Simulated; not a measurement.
Structure search for Nb2Te5

Level of theory: DFT PBE, scalar-relativistic, plane waves, PAW. Settings: cutoff 420 eV, Γ-centred meshes spaced at most about 0.3 Å⁻¹, and about 0.25 Å⁻¹ or finer for metals (2π included), Gaussian smearing. No spin polarisation.

The zero of energy is the elements' standard structures at the same level; no fitted shifts are applied.

Temperature and zero-point effects are left out. The comparison covers the computed candidates alone. The k mesh leaves some 4 meV/atom of noise in the energy of each metallic cell. Weakly bound directions are ill-defined at this level, which has no dispersion term (P2_1/m, P-3m1 at 29.3 Å³/atom, P-3m1 at 28.2 Å³/atom, C2/m), and this can change margins and order among such cells. Spin–orbit coupling, which can matter for Te, is left out. The reference form of Te is held partly by dispersion forces, which this level lacks.

Invented guesses were relaxed alike, and ends that match in structure were merged. ΔE counts from the first row. Coordination counts Te atoms around Nb (those within 1.25 times the shortest such distance or 1.15 times the sum of covalent radii, 1.27 where that leaves under three; a plus sign parts nearer from farther groups). The ends were matched against large subsets of the Crystallography Open Database and the Materials Project, so a missing match doesn't prove that a structure is unreported.

```tsv
#	reached from	type and space group	atoms	Å³/atom	coordination	ΔE (meV/atom)	gap on mesh (eV)	in databases
1	a relaxed cell, shaken at random and relaxed again	P2_1/m (No. 11)	14	30.8	Nb 6	0	0.00	no match
2	a cell proposed by chemical analogy	P-3m1 (No. 164)	7	29.3	Nb 6	64	0.00	no match
3	a cell proposed by chemical analogy	P-3m1 (No. 164)	7	28.2	Nb 6	71	0.00	no match
4	Rb2Te5 type (C2/m), changed on relaxing	Immm (No. 71)	7	26.3	Nb 8	76	0.00	no match
5	Mn2Au5 type (C2/m)	C2/m (No. 12)	7	31.3	Nb 6+2	133	0.00	no match
```

The lowest: Space group P2_1/m (No. 11), monoclinic, a = 6.368 Å, b = 3.725 Å, c = 18.179 Å, β = 92.4°. Around Nb on its first site lie 6 Te at 2.80–2.83 Å; Nb on its second site has 6 Te at 2.81–2.83 Å; Te on its first site has 3 Nb at 2.82–2.83 Å; Te on its second site is surrounded by 3 Nb at 2.80–2.82 Å; Te on its third site is surrounded by 3 Nb at 2.81–2.83 Å; 2 more sites not described. Its energy over the elements is −0.32 eV/atom. Whether it is stable depends on the other phases of the system, which aren't compared here. An observed structure of this formula, if there is one, may be missing.

```
CELL_PARAMETERS angstrom
6.36782 0.00000 0.00000
0.00000 3.72460 0.00000
-0.76804 0.00000 18.16301
ATOMIC_POSITIONS crystal
Nb 0.27846 0.25000 0.69799
Nb 0.77844 0.75000 0.69638
Nb 0.72154 0.75000 0.30201
Nb 0.22156 0.25000 0.30362
Te 0.12436 0.75000 0.79925
Te 0.62546 0.25000 0.79770
Te 0.93106 0.25000 0.59600
Te 0.42986 0.75000 0.59651
Te 0.87564 0.25000 0.20075
Te 0.37454 0.75000 0.20230
Te 0.06894 0.75000 0.40400
Te 0.57014 0.25000 0.40349
Te 0.39840 0.25000 0.04363
Te 0.60160 0.75000 0.95637
```

The second: Space group P-3m1 (No. 164), trigonal, a = 3.595 Å, c = 18.337 Å. Nb has 6 Te at 2.81 Å; Te on a site of symmetry 3m has 3 Nb at 2.81 Å, 6 Te at 3.60 Å and 3 Te at 3.88 Å; around Te on a second site of symmetry 3m lie 3 Nb at 2.81 Å; Te on a site of symmetry -3m is surrounded by 6 Te at 3.60 Å and 6 Te at 3.88 Å. Counting Te atoms around Nb, the first and the second both have Nb 6. The first holds Te–Te chains (shortest 2.80 Å); in the second the shortest Te–Te distance is 3.60 Å. Cells relaxed within their symmetry can be saddle points. Some candidate types were left out of the draw beforehand, so a known form may be missing.
